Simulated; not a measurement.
**Structures of CaBe3: which is lowest?**

Plane-wave DFT with scalar-relativistic PAW potentials, cutoff 420 eV, Γ-centred meshes chosen by cell and gap, Gaussian smearing with energies taken to zero width. Every cell was relaxed (cell and atoms) in a run of its own, within the symmetry of its start. Functional: PBE.

Relaxed structures (starts from databases or built by putting these elements on another compound's sites):
A. P6_3/mmc, 8 atoms in the computed cell, a = 4.545 Å, c = 7.711 Å; sites (symmetry × multiplicity) Ca -6m2 × 2, Be -6m2 × 2 + 3m. × 4; start: built
B. Fm-3m, 4 atoms in the computed cell, a = 6.049 Å; sites (symmetry × multiplicity) Ca m-3m × 4, Be -43m × 8 + m-3m × 4; start: built

Question: Rank them by energy. Could pressure change the order?

Answer:
| structure | group | E − E(lowest) (meV/atom) | V (Å³/atom) | gap on mesh (eV) |
| --- | --- | --- | --- | --- |
| B | Fm-3m | 0.0 | 13.83 | 0.00 |
| A | P6_3/mmc | 430 | 17.24 | 0.00 |

B is lowest, 430 meV/atom under A. The lowest is also the densest of these, so pressure wouldn't bring one of the others in at first order. Other structures may lie lower than all of these, and vibrations aren't counted.

Of two timed runs behind this (PBE cell relaxation; inputs of 4 to 8 atoms), the shorter took 7.4 s of wall time and the longer 28 s, on one thread of Intel Xeon 6975P-C (Granite Rapids). Launch command: `dft run input.yaml --threads 1 --pin off --max-ram 2560MiB --backend cpu --events-out ev --progress --plain --runs-dir out`. The hosts were shared, and the program was a development build.
